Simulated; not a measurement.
Two states of Sr2NiMoO6

```yaml
crystal:
  lattice:
    - [5.52285, 0.00000, 0.00000]
    - [-0.02956, 7.97971, 0.00000]
    - [0.00000, 0.00000, 9.83166]
  atoms:
    - { symbol: O, position: [0.61494, 0.36708, 0.07841] }
    - { symbol: O, position: [0.64982, 0.86138, 0.05813] }
    - { symbol: Ni, position: [0.35404, 0.84911, 0.23499] }
    - { symbol: Mo, position: [0.36713, 0.35424, 0.17863] }
    - { symbol: Sr, position: [0.81319, 0.60644, 0.20696] }
    - { symbol: Sr, position: [0.83045, 0.14898, 0.19422] }
    - { symbol: O, position: [0.29148, 0.60497, 0.18800] }
    - { symbol: O, position: [0.13268, 0.87587, 0.06621] }
    - { symbol: O, position: [0.36082, 0.12497, 0.22024] }
    - { symbol: O, position: [0.11921, 0.32936, 0.05305] }
```

Level: RPBE; 420 eV; 3×3×1 (shifted by 0.5, 0.5, 0 steps) mesh; fermi-dirac occupations (width 0.1 eV); the program, fixed geometry.

State A: no moments (no spin polarisation). State B: O2 up, Ni3 up, O8 up (collinear spin).

Task: Compare the two self-consistent states.

Result: State B is lower by 54.0 meV an atom at zero smearing; in free energy at this smearing B lies -45.0 meV an atom from A.

```json
{"state": "A", "free energy (meV/atom)": "45.0", "largest moment in a small sphere (μB)": "0.00", "net moment (μB/cell)": "0.00", "gap on mesh (eV)": "0.04 (under the smearing)", "pressure (GPa)": "-1.7", "largest force (eV/Å)": "7.42"}
{"state": "B", "free energy (meV/atom)": "0.0", "largest moment in a small sphere (μB)": "1.10", "net moment (μB/cell)": "2.02", "gap on mesh (eV)": "0.10 (under the smearing)", "pressure (GPa)": "-1.2", "largest force (eV/Å)": "6.86"}
```

Origin: a slab in vacuum, so it need not be a known compound. Caveats: the exchange-correlation potential is rough where the density is thin; semilocal functionals often miss the gap of such magnets; the k mesh is coarse if the cell is a metal; atoms or cell far from equilibrium; forces of this functional can be a tenth off on these datasets; stress is the mean over slab and vacuum; correlation that this level lacks may open a gap in such a compound.

Cost: of two timed runs behind this (inputs of 10 atoms), the shorter took 67 s of wall time and the longer 1.9 min, on 2 threads (processor not recorded). Launch command: `dft run input.yaml --threads 2 --pin off --max-ram 5120MiB --backend cpu --events-out ev --progress --plain --runs-dir out`. The program was a development build.
